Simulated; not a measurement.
A strain series on MgZrN2 (ordering on rocksalt): uniaxial along z, other directions held

An ordered 4-atom cell of MgZrN2 on the rocksalt lattice (R-3m), relaxed with r2SCAN in a PAW code, then strained (uniaxial along z, other directions held; changes of length per length, axes as in the cell below) with the atoms relaxed again within the symmetry that is left. The symmetry is R-3m (No. 166, trigonal); a = 3.214 Å, c = 15.384 Å in the conventional setting, 11.47 Å³ an atom. Mg has 6 N at 2.29 Å; Zr has 6 N at 2.22 Å; N has 3 Zr at 2.22 Å and 3 Mg at 2.29 Å. No spin polarisation and no zero-point or thermal motion; the cell was built from a prototype and may be hypothetical.

```yaml
crystal:
  lattice:
    - [1.60679, 0.92768, 5.12784]
    - [-1.60679, 0.92768, 5.12784]
    - [0.00000, -1.85536, 5.12784]
  atoms:
    - { symbol: Mg, position: [0.00000, 0.00000, 0.00000] }
    - { symbol: Zr, position: [0.50000, 0.50000, 0.50000] }
    - { symbol: N, position: [0.24612, 0.24612, 0.24612] }
    - { symbol: N, position: [0.75388, 0.75388, 0.75388] }
```

Gaps are the least over each mesh (PBE 10×10×10, r2SCAN 10×10×10, HSE06 6×6×6 when unstrained) and the special points, which keep their unstrained names; stress is the change from the unstrained cell, compression positive.

```csv
strain (%),"gap, PBE (eV)","gap, r2SCAN (eV)","gap, HSE06 (eV)","edges, HSE06","stress along the strain, r2SCAN (GPa)","energy rise, r2SCAN (meV/atom)"
-4.0,0.975,1.345,1.938,Γ → F,+15.28,21.5
-2.0,1.065,1.443,2.049,Γ → F,+7.43,5.3
0.0,1.072,1.454,2.042,Γ → F,0.00,0.0
+3.05,1.009,1.386,1.972,Γ → F,-10.50,11.6
```

Between zero and the nearest strains the slope of the HSE06 gap against strain is -0.004 eV per percent for negative and -0.023 for positive strain.

Wall time of the runs with 4 atoms in the input: PBE single point (4 runs), 1.5 to 4.5 s each; r2SCAN single point (4 runs), 3.2 to 9.8 s each; HSE06 single point (4 runs), 53 s to 2.5 min each. They ran on 2 to 4 threads (processor not recorded). This isn't a like-for-like benchmark. The program was a development build.
